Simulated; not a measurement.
The calculation used an electronic-structure code, DFT PBE, scalar-relativistic, plane waves, PAW. All cells share a 420 eV cutoff and Γ-centred k meshes spaced about 0.3 Å⁻¹ or finer (0.25 for metals, 2π included). No spin polarisation.

These are static total energies at zero pressure.

Two relaxed structures of LiH₃O₂:

1.

```cif
data_structure
_symmetry_space_group_name_H-M 'P-3m1'
_symmetry_Int_Tables_number 164
_cell_length_a 3.3974
_cell_length_b 3.3974
_cell_length_c 3.9695
_cell_angle_alpha 90.000
_cell_angle_beta 90.000
_cell_angle_gamma 120.000
_cell_volume 39.68
loop_
_atom_site_label
_atom_site_type_symbol
_atom_site_symmetry_multiplicity
_atom_site_Wyckoff_symbol
_atom_site_fract_x
_atom_site_fract_y
_atom_site_fract_z
_atom_site_occupancy
Li1 Li 1 b 0.00000 0.00000 0.50000 1
H1 H 3 e 0.50000 0.50000 0.00000 1
O1 O 2 d 0.33333 0.66667 0.18218 1
```

2.

```cif
data_structure
_symmetry_space_group_name_H-M 'Amm2'
_symmetry_Int_Tables_number 38
_cell_length_a 3.6124
_cell_length_b 4.7665
_cell_length_c 8.1377
_cell_angle_alpha 90.000
_cell_angle_beta 90.000
_cell_angle_gamma 90.000
_cell_volume 140.12
loop_
_atom_site_label
_atom_site_type_symbol
_atom_site_symmetry_multiplicity
_atom_site_Wyckoff_symbol
_atom_site_fract_x
_atom_site_fract_y
_atom_site_fract_z
_atom_site_occupancy
Li1 Li 2 a 0.00000 0.50000 0.27214 1
H1 H 2 b 0.50000 0.50000 0.09926 1
H2 H 4 e 0.50000 0.33094 0.80555 1
O1 O 2 b 0.50000 0.50000 0.22087 1
O2 O 2 b 0.50000 0.50000 0.87788 1
```

**Question.** Which would you expect to be lower, and how large is the difference?

**Answer.** Cell 2 is lower, by 95 meV/atom. Cell 1 has space group P-3m1 (No. 164), 6.6 Å³/atom and a gap of 5.38 eV on its mesh; cell 2 has space group Amm2 (No. 38), 11.7 Å³/atom and a gap of 4.28 eV. Counting O atoms around H and Li (those within 1.25 times the shortest such distance or 1.15 times the sum of covalent radii; the shortest distance is added where it is long for a bond), cell 1 has Li 6 from 2.3 Å, H 2 and cell 2 has Li 2, H 1. In cell 1, Li has 6 O at 2.33 Å and 12 H at 2.61 Å; H is surrounded by 2 O at 1.22 Å, 4 H at 1.70 Å and 4 Li at 2.61 Å; around O lie 3 H at 1.22 Å and 3 Li at 2.33 Å. In cell 2, Li is surrounded by 2 O at 1.85 Å and 6 H at 2.29–2.41 Å; around H on a site of symmetry mm2 lie 1 O at 0.99 Å, 1 O at 1.80 Å, 2 Li at 2.29 Å and 2 H at 2.30 Å; around O on its first site lie 1 H at 0.99 Å, 2 H at 1.72 Å and 2 Li at 1.85 Å; 2 more sites not described. Both come from trial cells of a structure search, whose lowest cell (C2/m, 7.9 Å³/atom) lies 106 meV/atom below the lower of the two. The part of the Crystallography Open Database at hand lists LiH3O2 in space group No. 12, which no cell shown has.

No dispersion correction is applied, so the spacing and binding between layers, chains or molecules are poorly described (Amm2), and this can change margins and order among such cells. Kohn–Sham gaps at this level usually fall short of measured ones. With hydrogen, zero-point motion can shift such differences by 10 meV/atom or more. With atoms moved at random, cell 2 (by 59 meV/atom) fell into a lower structure. Cell 1 had no clear such test and can be a saddle point. Some structure types and database cells were kept out of the candidates from the start, so a known form may be missing.

Cost: 3 of the runs behind this (PBE cell relaxation; inputs of 6 to 12 atoms) took 8.3 to 13 s of wall time each, on one thread of AMD EPYC 9R45 (Zen 5). Launch command: `dft run input.yaml --threads 1 --pin off --max-ram 2560MiB --backend cpu --events-out ev --progress --plain --runs-dir out`. The hosts were shared, so the times are rough. The program was a development build.
